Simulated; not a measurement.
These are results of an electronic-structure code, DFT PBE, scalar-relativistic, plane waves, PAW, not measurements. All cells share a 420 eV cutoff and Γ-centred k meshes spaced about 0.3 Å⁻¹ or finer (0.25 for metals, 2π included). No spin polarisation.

All energies are static (0 K, no zero-point motion).

Two relaxed structures of Be2ZnTe4S:

A.

Space group I-4 (No. 82). a = 5.988 Å, b = 5.988 Å, c = 11.961 Å, α = 90.00°, β = 90.00°, γ = 90.00°
| atom | site | symmetry | x | y | z |
| --- | --- | --- | --- | --- | --- |
| Be | 2d | -4.. | 0.5000 | 0.0000 | 0.2500 |
| Be | 2a | -4.. | 0.0000 | 0.0000 | 0.0000 |
| Zn | 2c | -4.. | 0.0000 | 0.5000 | 0.2500 |
| Te | 8g | 1 | 0.2229 | 0.8050 | 0.1321 |
| S | 2b | -4.. | 0.5000 | 0.5000 | 0.0000 |

B.

Space group Pmm2 (No. 25). a = 3.767 Å, b = 3.920 Å, c = 13.693 Å, α = 90.00°, β = 90.00°, γ = 90.00°
```json
{"atom": "Be", "site": "1d", "symmetry": "mm2", "x": "0.5000", "y": "0.5000", "z": "0.1857"}
{"atom": "Be", "site": "1a", "symmetry": "mm2", "x": "0.0000", "y": "0.0000", "z": "0.4001"}
{"atom": "Zn", "site": "1a", "symmetry": "mm2", "x": "0.0000", "y": "0.0000", "z": "0.0060"}
{"atom": "Te", "site": "1c", "symmetry": "mm2", "x": "0.5000", "y": "0.0000", "z": "0.2927"}
{"atom": "Te", "site": "1b", "symmetry": "mm2", "x": "0.0000", "y": "0.5000", "z": "0.5045"}
{"atom": "Te", "site": "1c", "symmetry": "mm2", "x": "0.5000", "y": "0.0000", "z": "0.8692"}
{"atom": "Te", "site": "1d", "symmetry": "mm2", "x": "0.5000", "y": "0.5000", "z": "0.6826"}
{"atom": "S", "site": "1b", "symmetry": "mm2", "x": "0.0000", "y": "0.5000", "z": "0.1062"}
```

Question: Which would you expect to be lower, and how large is the difference?

Answer: B is lower, by 185 meV/atom. A has space group I-4 (No. 82), 26.8 Å³/atom and no gap on its mesh; B has space group Pmm2 (No. 25), 25.3 Å³/atom and no gap. The denser one is the lower, and pressure would at first widen the difference. In A, Be on its first site is surrounded by 4 Te at 2.47 Å; Zn has 4 Te at 2.67 Å; around Te lie 2 Be at 2.37–2.47 Å, 1 Zn at 2.67 Å and 1 S at 2.93 Å; around S lie 4 Te at 2.93 Å; 1 more site not described. In B, Be on its first site has 2 S at 2.17 Å and 2 Te at 2.45 Å; Zn is surrounded by 2 S at 2.39 Å and 2 Te at 2.66 Å; Te on its first site has 4 Be at 2.39–2.45 Å; around S lie 2 Be at 2.17 Å and 2 Zn at 2.39 Å; 4 more sites not described. Both come from trial cells of a structure search.

Spin–orbit coupling, which can matter for Te, is left out. The zero gap of I-4 may come from the functional, which often closes small gaps, or the cell may be a true semimetal. Cells relaxed within their symmetry can be saddle points.

Of two of the runs behind this (PBE cell relaxation; inputs of 8 atoms), the shorter took 14 min of wall time and the longer 16 min, on one thread of Intel Xeon at 2.5 GHz (Skylake/Cascade Lake). Launch command: `dft run input.yaml --threads 1 --pin off --max-ram 2560MiB --backend cpu --events-out ev --progress --plain --runs-dir out`. The hosts were shared, and the program was a development build.
